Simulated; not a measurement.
# NaLuO2: the cost of one run

The runs shown are made with an electronic-structure code. PAW datasets, plane waves. Spin-unpolarised throughout; all numbers are computed.

## Step 1: The cell

The unstrained cell was relaxed with r2SCAN; in each strained cell the atoms were relaxed again with r2SCAN. Names of k-points are those of the unstrained zone, where strain can split equivalent points. First state: no strain.

Space group R-3m (No. 166), trigonal; conventional cell a = 3.317 Å, c = 16.439 Å, 13.05 Å³ an atom. Around Na lie 6 O at 2.48 Å; around Lu lie 6 O at 2.24 Å; around O lie 3 Lu at 2.24 Å and 3 Na at 2.48 Å.

The structure in full:

Space group R-3m:H (No. 166). a = 3.317 Å, b = 3.317 Å, c = 16.439 Å, α = 90.00°, β = 90.00°, γ = 120.00°
```csv
atom,site,symmetry,x,y,z
Na,3a,-3m,0.0000,0.0000,0.0000
Lu,3b,-3m,0.3333,0.6667,0.1667
O,6c,3m,0.0000,0.0000,0.2371
```

## Step 2: No strain: PBE

input.yaml

```yaml
crystal:
  lattice:
    - [1.6585514363, 0.9575651183, 5.4797914865]
    - [-1.6585514363, 0.9575651183, 5.4797914865]
    - [0.0, -1.9151302365, 5.4797914866]
  atoms:
    - { symbol: Na, position: [0.0, 0.0, 0.0] }
    - { symbol: Lu, position: [0.5, 0.5, 0.5] }
    - { symbol: O, position: [0.2370525072, 0.2370525072, 0.2370525072] }
    - { symbol: O, position: [0.7629474928, 0.7629474928, 0.7629474928] }
kpoints:
  mp_grid: { grid: [10, 10, 10] }
  band_path:
    path:
      - [0.0, 0.0, 0.0]
      - [0.5, 0.5, 0.5]
      - [0.8129761678, 0.1870238322, 0.5]
      - [0.5, -0.1870238322, 0.1870238322]
      - [0.5, 0.0, 0.0]
      - [0.3435119161, -0.3435119161, 0.0]
      - [0.6564880839, 0.0, 0.3435119161]
      - [0.5, 0.0, 0.5]
    npoints: 1
hamiltonian:
  xc: pbe
scf:
  occupations: { method: fermi_dirac, width: 0.02 }
  n_extra_bands: 5
output:
  forces: true
  stress: true
  eigenvalues: true
```

Command:

```
$ dft run input.yaml --threads 4 --pin off --max-ram 4608MiB --backend cpu --events-out ev --progress --plain --runs-dir out
```

Q: Estimate wall time and peak memory on 4 threads of Arm Neoverse V1, shared host.

About 3.3 s, with a peak of 0.42 GiB.
